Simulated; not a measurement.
# Al6Ni5Pt: a closer look at a trial structure

This session takes a relaxed cell of Al6Ni5Pt and sets out to get its elastic tensor and repeat the electronic structure at other levels of theory.

Computed with an electronic-structure code (DFT PBE, scalar-relativistic, plane waves, PAW, unless a step names another level, unless a step's input says otherwise).

## (1) The system as given

The structure is tetragonal, space group P4/mmm (No. 123). Conventional cell: a = 2.920 Å, b = 2.920 Å, c = 17.671 Å, α = 90.00°, β = 90.00°, γ = 90.00°. Al (site symmetry 4mm) is surrounded by 4 Ni at 2.51 Å and 4 Pt at 2.67 Å and 5 Al at 2.86 to 2.92 Å. Around Al (site symmetry 4mm) lie 8 Ni at 2.51 to 2.52 Å and 6 Al at 2.86 to 2.92 Å. Around Al (site symmetry 4mm) lie 8 Ni at 2.51 Å and 6 Al at 2.86 to 2.92 Å. Ni (site symmetry 4mm) is surrounded by 8 Al at 2.51 Å and 5 Ni at 2.87 to 2.92 Å. Ni (site symmetry 4mm) has 8 Al at 2.51 to 2.52 Å and 6 Ni at 2.85 to 2.92 Å in its first shell of neighbours. Ni (site symmetry 4/mmm) has 8 Al at 2.51 Å and 6 Ni at 2.85 to 2.92 Å in its first shell of neighbours. Around Pt (site symmetry 4/mmm) lie 8 Al at 2.67 Å and 4 Pt at 2.92 Å.

Structure file:

```xyz
12
Lattice="2.9202 0.0000 0.0000 0.0000 2.9202 0.0000 0.0000 0.0000 17.6712" Properties=species:S:1:pos:R:3 pbc="T T T"
Al    0.0000    0.0000   10.5245
Al    0.0000    0.0000   13.3828
Al    0.0000    0.0000   16.2437
Al    0.0000    0.0000    1.4275
Al    0.0000    0.0000    4.2884
Al    0.0000    0.0000    7.1467
Ni    1.4601    1.4601   11.9504
Ni    1.4601    1.4601   14.8190
Ni    1.4601    1.4601    0.0000
Ni    1.4601    1.4601    2.8523
Ni    1.4601    1.4601    5.7208
Pt    1.4601    1.4601    8.8356
```

The cell was relaxed beforehand at this level, from a generated guess; it is a trial structure. At a tolerance of 0.05 Å it has space group P4/mmm (No. 123); it has 12.56 Å³/atom, an uncorrected energy of -0.69 eV/atom over the elements and, on its mesh, gap none (metal).

## (2) Strained cells: the elastic tensor

input.yaml reads:

```yaml
crystal:
  lattice:
    - [2.9151998978, 0.0, 0.0]
    - [0.0, 2.9151998978, 0.0]
    - [0.0, 0.0, 17.7444480312]
  atoms:
    - { symbol: Al, position: [0.0, 0.0, 0.5958862186] }
    - { symbol: Al, position: [0.0, 0.0, 0.7575122427] }
    - { symbol: Al, position: [0.0, 0.0, 0.9192880469] }
    - { symbol: Al, position: [0.0, 0.0, 0.0807119531] }
    - { symbol: Al, position: [0.0, 0.0, 0.2424877573] }
    - { symbol: Al, position: [0.0, 0.0, 0.4041137814] }
    - { symbol: Ni, position: [0.5, 0.5, 0.676580819] }
    - { symbol: Ni, position: [0.5, 0.5, 0.8386723592] }
    - { symbol: Ni, position: [0.5, 0.5, 0.0] }
    - { symbol: Ni, position: [0.5, 0.5, 0.1613276408] }
    - { symbol: Ni, position: [0.5, 0.5, 0.323419181] }
    - { symbol: Pt, position: [0.5, 0.5, 0.5] }
basis:
  ecutwfc: 420
kpoints:
  mp_grid: { grid: [12, 12, 4] }
hamiltonian:
  xc: pbe
scf:
  occupations: { method: fermi_dirac, width: 0.15 }
output:
  forces: true
  stress: true
  eigenvalues: true
elastic:
  mode: relaxed_ion
  amplitude: 0.005
  stencil: two_point
```

Launch:

```console
dft run input.yaml --threads 4 --pin off --max-ram 8192MiB --backend cpu --events-out ev --progress --plain --runs-dir out
```

Log:

```text
Warning: RAYON_NUM_THREADS=4 ignored (pool sized by the plan → 4); use --threads N
band count auto-derived: 81 (N_el = 126.0; filled up to band 63; 76 by the electrons, moments and atoms)
Engine: dft, x86_64-unknown-linux-gnu
Pseudopotentials: kind: paw
Pseudopotential: Al, paw, valence charge 3, recommended cutoff 420 eV (normal), Al.paw
Pseudopotential: Ni, paw, valence charge 18, recommended cutoff 420 eV (normal), Ni.paw
Pseudopotential: Pt, paw, valence charge 18, recommended cutoff 420 eV (normal), Pt.paw
Functional definition: PBE
  parameter kappa = 0.804
  parameter beta = 0.06672455060314922
  exchange = pbe_x(kappa = kappa, mu = beta*pi^2/3)
  correlation = pbe_c(beta = beta)
Crystal: 12 atoms, lattice volume = 150.799 Å³
Basis set: ecut = 420 eV, 2903 PW (Γ), exchange–correlation on 40×40×240 points (8 copies of the dense FFT grid, shifted against one another)
Bands: 81, of which v1, the nominal top of the filled ones, is band 63 counted from 1 (62 counted from 0)
Symmetry: 16 space group operations
Space group: P4/mmm (ITA 123), of the structure as read, at distance tolerance 5.3e-5 Å
k-points: 84 of 576
Non-local potential: Al, projectors of the file, l = 0: 2, l = 1: 2, l = 2: 1
Non-local potential: Ni, projectors of the file, l = 0: 3, l = 1: 2, l = 2: 3, l = 3: 1
Non-local potential: Pt, projectors of the file, l = 0: 3, l = 1: 2, l = 2: 2, l = 3: 1
PAW form: soft (Blöchl's): semilocal exchange-correlation on the pseudo side does not see the compensation charge
PAW one-centre angular grid: Al, 110 points (default); XC on 64 Gauss nodes
PAW one-centre angular grid: Ni, 590 points (default); XC on 64 Gauss nodes
PAW one-centre angular grid: Pt, 590 points (default); XC on 64 Gauss nodes
Initial density: superposition of atomic densities (neutral atoms: chi_scale 0, normalization atom), corrected by the library's trained network
Initial wavefunctions: pseudopotential atomic-orbital guess
Functional: x = pbe(κ = 0.804, μ = 0.2195149727645171), c = pbe(β = 0.06672455060314922)
SCF iter   1: F=—  HF=-44955.170319 eV  |F-HF|=—  |Δ(HF+E_count)|=         —  Δρ=6.41e-3  dr2=7.86e-1  ethr=1.77e-3  ⟨swp⟩=6.3  Hψ=27320  notcnv=0  defer=163
preconditioner: auto → Kerker (q_TF=auto, 2.648 Å⁻¹)  [metal: Δε(μ)=0.001 eV  Ē_g=7.815 eV  σ=0.150 eV  W_gap=0.00  n_scr=50 (ndim 8)  ℏωp=26.7 eV  f_vac=0.000  D(μ)=5.21/eV (n_scr^D=42)]
SCF iter   2: F=—  HF=-44955.161345 eV  |F-HF|=—  |Δ(HF+E_count)|=   8.97e-3  Δρ=3.00e-3  dr2=3.55e-1  ethr=6.24e-4  ⟨swp⟩=1.0  Hψ=7896  notcnv=0  defer=160
SCF iter   3: F=—  HF=-44955.154053 eV  |F-HF|=—  |Δ(HF+E_count)|=   7.29e-3  Δρ=1.97e-3  dr2=4.54e-2  ethr=2.81e-4  ⟨swp⟩=1.0  Hψ=6493  notcnv=0  defer=160
SCF iter   4: F=—  HF=-44955.152799 eV  |F-HF|=—  |Δ(HF+E_count)|=   1.25e-3  Δρ=5.29e-4  dr2=2.38e-3  ethr=3.61e-5  ⟨swp⟩=1.0  Hψ=6493  notcnv=0  defer=160
SCF iter   5: F=—  HF=-44955.152612 eV  |F-HF|=—  |Δ(HF+E_count)|=   1.87e-4  Δρ=2.37e-4  dr2=2.72e-4  ethr=1.89e-6  ⟨swp⟩=1.1  Hψ=6577  notcnv=0  defer=160
SCF iter   6: F=—  HF=-44955.152588 eV  |F-HF|=—  |Δ(HF+E_count)|=   2.37e-5  Δρ=9.92e-5  dr2=1.16e-5  ethr=2.16e-7  ⟨swp⟩=1.3  Hψ=6602  notcnv=0  defer=160
SCF iter   7: F=—  HF=-44955.152695 eV  |F-HF|=—  |Δ(HF+E_count)|=   1.08e-4  Δρ=5.11e-5  dr2=5.20e-6  ethr=9.20e-9  ⟨swp⟩=2.0  Hψ=11568  notcnv=0  defer=160
SCF iter   8: F=—  HF=-44955.152705 eV  |F-HF|=—  |Δ(HF+E_count)|=   9.45e-6  Δρ=4.99e-6  dr2=1.66e-7  ethr=4.12e-9  ⟨swp⟩=1.2  Hψ=6677  notcnv=0  defer=174
SCF iter   9: F=—  HF=-44955.152705 eV  |F-HF|=—  |Δ(HF+E_count)|=   1.32e-8  Δρ=4.39e-6  dr2=8.19e-8  ethr=1.32e-10  ⟨swp⟩=2.2  Hψ=9322  notcnv=0  defer=174
SCF iter  10: F=—  HF=-44955.152705 eV  |F-HF|=—  |Δ(HF+E_count)|=   4.88e-9  Δρ=6.79e-7  dr2=1.53e-9  ethr=6.50e-11  ⟨swp⟩=1.0  Hψ=6493  notcnv=0  defer=174
SCF iter  11: F=—  HF=-44955.152705 eV  |F-HF|=—  |Δ(HF+E_count)|=  2.11e-10  Δρ=3.05e-7  dr2=3.54e-10  ethr=1.22e-12  ⟨swp⟩=2.0  Hψ=8798  notcnv=0  defer=174
SCF iter  12: F=—  HF=-44955.152705 eV  |F-HF|=—  |Δ(HF+E_count)|=  6.55e-11  Δρ=1.38e-7  dr2=7.27e-11  ethr=2.81e-13 (applied; sched 1.00e-12)  ⟨swp⟩=1.3  Hψ=7096  notcnv=0  defer=219
SCF iter  13: F=—  HF=-44955.152705 eV  |F-HF|=—  |Δ(HF+E_count)|=  7.28e-12  Δρ=4.59e-8  dr2=4.64e-12  ethr=5.77e-14 (applied; sched 1.00e-12)  ⟨swp⟩=1.3  Hψ=6552  notcnv=0  defer=262
SCF iter  14: F=—  HF=-44955.152705 eV  |F-HF|=—  |Δ(HF+E_count)|=    0.00e0  Δρ=2.49e-8  dr2=9.93e-13  ethr=3.68e-15 (applied; sched 1.00e-12)  ⟨swp⟩=2.0  Hψ=11046  notcnv=0  defer=311
SCF iter  15: F=—  HF=-44955.152705 eV  |F-HF|=—  |Δ(HF+E_count)|=  2.18e-11  Δρ=8.97e-9  dr2=1.73e-13  ethr=7.88e-16 (applied; sched 1.00e-12)  ⟨swp⟩=2.0  Hψ=8671  notcnv=0  defer=311
SCF iter  16: F=-44955.152705 eV  HF=-44955.152705 eV  |F-HF|=1.46e-11  |Δ(HF+E_count)|=  1.46e-11  Δρ=2.21e-9  dr2=9.60e-15  ethr=1.00e-12  ⟨swp⟩=8.8  Hψ=25299  notcnv=0
SCF 1 converged in 16 iterations: F = -44955.152705 eV  dr2 = 9.60e-15
relax step   1: F+E_penalty+E_count = -44955.15270490 eV  Δ(F+E_penalty+E_count) = +0.000e0 eV  max|allowed force component| = 1.008e-4 eV/Å  Δτ_max = 0.0000 Å  (16 SCF iters, accepted)
[... from here on, the SCF cycles and remarks between the steps are left out, and one step in 2 is shown ...]
relax step   2: F+E_penalty+E_count = -44955.15270491 eV  Δ(F+E_penalty+E_count) = -3.289e-9 eV  max|allowed force component| = 4.135e-5 eV/Å  Δτ_max = 0.0000 Å  (13 SCF iters, accepted)
relax step   2: F+E_penalty+E_count = -44955.15041748 eV  Δ(F+E_penalty+E_count) = -3.747e-5 eV  max|allowed force component| = 1.195e-3 eV/Å  Δτ_max = 0.0023 Å  (12 SCF iters, accepted)
relax step   4: F+E_penalty+E_count = -44955.15041774 eV  Δ(F+E_penalty+E_count) = -4.411e-8 eV  max|allowed force component| = 8.145e-6 eV/Å  Δτ_max = 0.0001 Å  (10 SCF iters, accepted)
relax step   2: F+E_penalty+E_count = -44955.15045870 eV  Δ(F+E_penalty+E_count) = -3.892e-5 eV  max|allowed force component| = 6.340e-4 eV/Å  Δτ_max = 0.0022 Å  (13 SCF iters, accepted)
relax step   1: F+E_penalty+E_count = -44955.15033023 eV  Δ(F+E_penalty+E_count) = +0.000e0 eV  max|allowed force component| = 6.335e-3 eV/Å  Δτ_max = 0.0000 Å  (16 SCF iters, accepted)
relax step   3: F+E_penalty+E_count = -44955.15034486 eV  Δ(F+E_penalty+E_count) = -1.327e-6 eV  max|allowed force component| = 3.133e-4 eV/Å  Δτ_max = 0.0003 Å  (11 SCF iters, accepted)
relax step   1: F+E_penalty+E_count = -44955.15038140 eV  Δ(F+E_penalty+E_count) = +0.000e0 eV  max|allowed force component| = 5.893e-3 eV/Å  Δτ_max = 0.0000 Å  (16 SCF iters, accepted)
relax step   3: F+E_penalty+E_count = -44955.15039448 eV  Δ(F+E_penalty+E_count) = -6.133e-8 eV  max|allowed force component| = 3.295e-5 eV/Å  Δτ_max = 0.0001 Å  (10 SCF iters, accepted)
relax step   2: F+E_penalty+E_count = -44955.15143505 eV  Δ(F+E_penalty+E_count) = -6.810e-6 eV  max|allowed force component| = 1.173e-3 eV/Å  Δτ_max = 0.0010 Å  (10 SCF iters, accepted)
relax step   4: F+E_penalty+E_count = -44955.15143603 eV  Δ(F+E_penalty+E_count) = -1.091e-9 eV  max|allowed force component| = 1.409e-5 eV/Å  Δτ_max = 0.0000 Å  (10 SCF iters, accepted)
relax step   2: F+E_penalty+E_count = -44955.15143602 eV  Δ(F+E_penalty+E_count) = -7.775e-6 eV  max|allowed force component| = 2.250e-4 eV/Å  Δτ_max = 0.0015 Å  (11 SCF iters, accepted)
relax step   1: F+E_penalty+E_count = -44955.15144034 eV  Δ(F+E_penalty+E_count) = +0.000e0 eV  max|allowed force component| = 5.877e-5 eV/Å  Δτ_max = 0.0000 Å  (13 SCF iters, accepted)
relax step   1: F+E_penalty+E_count = -44955.15144034 eV  Δ(F+E_penalty+E_count) = +0.000e0 eV  max|allowed force component| = 5.877e-5 eV/Å  Δτ_max = 0.0000 Å  (13 SCF iters, accepted)
relax step   2: F+E_penalty+E_count = -44955.15144034 eV  Δ(F+E_penalty+E_count) = -7.567e-10 eV  max|allowed force component| = 3.895e-5 eV/Å  Δτ_max = 0.0000 Å  (10 SCF iters, accepted)
[... 19 lines left out ...]
SCF 36 converged in 14 iterations: F = -44955.151440 eV  dr2 = 2.04e-15
SCF converged after 14 iterations
Free energy (F): -44955.152705 eV
Harris-Foulkes:  -44955.152705 eV  (|F-HF|=0.00e0)
Internal energy: -44954.767600 eV  (E = F + TS)
E sigma→0 (E₀):  -44954.960152 eV
Entropy (-TS):   -0.385105 eV (-32.092 meV/atom)
Fermi energy:    14.405787 eV
--- Per-component energies (eV) ---
  E_band       = -1911.368076
  E_kinetic    = 2216.647762
  E_local      = -24803.162789  (includes V_loc(G=0)·N_el)
  E_nonlocal   = 3447.422266
  E_hartree    = 10615.993664
  E_xc         = -933.580696
  E_vxc        = -1035.896589  (∫ρ·V_xc dr)
  E_paw        = -20423.484399  (= ΣΔE_a)
  E_vpaw       = -2968.368575  (= ΣTr[D̂ρ^β])
  E_aug_tail   = 0.002518  (compensation charges beyond the density's cutoff)
  E_ewald      = -15074.605926
  E_smearing   = -0.385105  (= −TS)
  E_closure    = 0.000000  (closes the sum)
  Σ components = -44955.152705   (vs F -44955.152705, Δ=0.00e0)
--- Forces (eV/Å), atoms counted from 1 ---
  atom   1  Al    -0.00000000     0.00000000    -0.00002977
  atom   2  Al    -0.00000000     0.00000000     0.00001821
  atom   3  Al     0.00000000     0.00000000    -0.00004134
  atom   4  Al     0.00000000     0.00000000     0.00004134
  atom   5  Al    -0.00000000     0.00000000    -0.00001821
  atom   6  Al    -0.00000000     0.00000000     0.00002977
  atom   7  Ni     0.00000000     0.00000000     0.00003083
  atom   8  Ni     0.00000000     0.00000000     0.00001609
  atom   9  Ni     0.00000000    -0.00000000     0.00000000
  atom  10  Ni     0.00000000     0.00000000    -0.00001609
  atom  11  Ni     0.00000000     0.00000000    -0.00003083
  atom  12  Pt     0.00000000     0.00000000     0.00000000
  max |Σ_I F_I| component: 1.22e-19 eV/Å
--- Stress (GPa, compression-positive) ---
       -0.000444       0.000000       0.000000
        0.000000      -0.000444       0.000000
        0.000000       0.000000       0.002111
  P = ⅓ Tr σ = 0.0004 GPa (0.004 kbar)
--- Band table (eV; the first three rows and the last of 84) ---
[... 4 lines left out ...]
--- Elastic constants: 4 strain directions × 2 members + reference (group order 16) ---
  dense FFT box of the reference and of every strained cell: 20×20×120
  strains applied: 11, 33, 23, 12; error gains: componentwise 1.00 (the most a stress slope's error grows in a printed constant), spectral 1.41 (1 for all six strains in a standard setting)
  reference relaxed by the batch: 2 steps; max|allowed force component| 1.01e-4 eV/Å at the deck's positions, 4.13e-5 at the last accepted step, 4.13e-5 by the solve of record
  largest displacement 1.7e-5 Å; the constants are those of the deck's cell at these positions:
  atoms:
    - { symbol: Al, position: [-1.2970546198216267e-37, 2.0161470774429433e-39, 0.5958870158146804] }
    - { symbol: Al, position: [3.9650892523044554e-38, 1.0080735387214716e-38, 0.7575131384255356] }
    - { symbol: Al, position: [7.997383407190341e-38, 2.6209912006758264e-38, 0.9192880195187402] }
    - { symbol: Al, position: [7.997383407190341e-38, 1.0080735387214716e-38, 0.08071198048125977] }
    - { symbol: Al, position: [3.9650892523044554e-38, 1.4113029542100603e-38, 0.24248686157446425] }
    - { symbol: Al, position: [-1.1357628536261915e-37, 2.0161470774429433e-39, 0.40411298418531955] }
    - { symbol: Ni, position: [0.49999999999999994, 0.49999999999999994, 0.6765817887676008] }
    - { symbol: Ni, position: [0.49999999999999994, 0.49999999999999994, 0.8386728525737043] }
    - { symbol: Ni, position: [0.49999999999999994, 0.49999999999999994, 1.5911698986352712e-23] }
    - { symbol: Ni, position: [0.49999999999999994, 0.49999999999999994, 0.1613271474262957] }
    - { symbol: Ni, position: [0.49999999999999994, 0.49999999999999994, 0.32341821123239906] }
    - { symbol: Pt, position: [0.49999999999999994, 0.49999999999999994, 0.49999999999999994] }
  C = ∂σ_k/∂η_j (tension-positive GPa; Voigt order 11 22 33 23 13 12):
       192.445    144.263    147.697      0.000      0.000     -0.000
       144.263    192.445    147.697      0.000      0.000     -0.000
       147.684    147.684    197.675      0.000      0.000     -0.000
         0.000      0.000      0.000    107.892      0.000      0.000
         0.000      0.000      0.000      0.000    107.892      0.000
        -0.000     -0.000      0.000      0.000      0.000    107.508
  reference stress σ⁰ (GPa):      0.000      0.000     -0.002     -0.000     -0.000     -0.000
  C* (energy form; C + prestress term) asymmetry max|C*_kj − C*_jk| = 1.630e-2 GPa — a small one proves nothing (zero by symmetry where the batch's group is 432, −43m or m−3m); a large one is finite-difference/SCF noise where every solve meets its electron count
  moduli (Voigt/Reuss/Hill, GPa): K = 162.43/162.31/162.37   G = 74.19/44.71/59.45   E = 158.94   ν = 0.337
  mechanically stable: yes (min eigenvalue of sym C = 47.06 GPa)
  the stresses are not corrected for the forces that the relaxations left standing (`elastic.f_tol`)
  strain η (Voigt 11):  stress-route row diagonal C_11 = 192.44 GPa, energy-path curvature d²(F+E_count+ΔE)/dδ²/Ω₀ = 192.32 GPa
         δ    σ_11 (GPa)             F (eV)   n_scf  n_hpsi   n_pw
    -5.000e-3      -0.9806      -44955.1504177      14  244197   2964   relax 4 steps, max|allowed force component| 8.14e-6 eV/Å
     5.000e-3       0.9438      -44955.1504587      14  238649   2996   relax 3 steps, max|allowed force component| 3.83e-5 eV/Å
  strain η (Voigt 33):  stress-route row diagonal C_33 = 197.68 GPa, energy-path curvature d²(F+E_count+ΔE)/dδ²/Ω₀ = 197.63 GPa
         δ    σ_33 (GPa)             F (eV)   n_scf  n_hpsi   n_pw
    -5.000e-3      -1.0089      -44955.1503449      14  136536   2960   relax 4 steps, max|allowed force component| 1.14e-5 eV/Å
     5.000e-3       0.9679      -44955.1503945      14  139078   3000   relax 3 steps, max|allowed force component| 3.30e-5 eV/Å
  strain η (Voigt 23):  stress-route row diagonal C_44 = 107.89 GPa, energy-path curvature d²(F+E_count+ΔE)/dδ²/Ω₀ = 107.87 GPa
         δ    σ_23 (GPa)             F (eV)   n_scf  n_hpsi   n_pw
    -5.000e-3      -0.5395      -44955.1514360      14  299626   2978   relax 4 steps, max|allowed force component| 1.41e-5 eV/Å
     5.000e-3       0.5395      -44955.1514360      14  298017   2978   relax 3 steps, max|allowed force component| 4.22e-5 eV/Å
  strain η (Voigt 12):  stress-route row diagonal C_66 = 107.51 GPa, energy-path curvature d²(F+E_count+ΔE)/dδ²/Ω₀ = 107.46 GPa
         δ    σ_12 (GPa)             F (eV)   n_scf  n_hpsi   n_pw
    -5.000e-3      -0.5375      -44955.1514403      14  210427   2980   relax 2 steps, max|allowed force component| 2.18e-5 eV/Å
     5.000e-3       0.5375      -44955.1514403      14  209816   2980   relax 2 steps, max|allowed force component| 3.89e-5 eV/Å
```

It took 31 min on 4 threads of Intel Xeon at 2.50GHz (Skylake/Cascade Lake), shared host; peak memory 2 GiB.

Derived from the tensor and the density, 7.162 g/cm³, with v_l = √((B+4G/3)/ρ), v_t = √(G/ρ), v_m = [(2/v_t³+1/v_l³)/3]^(−1/3) and Θ = (ħ/k_B)·v_m·(6π²n/V)^(1/3):

| quantity | value |
| --- | --- |
| bulk modulus B | 162.4 GPa |
| shear modulus G | 59.4 GPa |
| B/G | 2.73 |
| universal anisotropy index | 3.30 |
| sound speeds v_l, v_t | 5808, 2881 m/s |
| Debye temperature Θ | 414 K |

Young's modulus by Cartesian direction:

```tsv
direction	E (GPa)
(1, 0, 0)	68
(0, 1, 0)	68
(0, 0, 1)	68
(1, 1, 0)	151
(1, 0, 1)	155
(0, 1, 1)	155
(1, 1, 1)	265
```

[end of part 1 of 2]
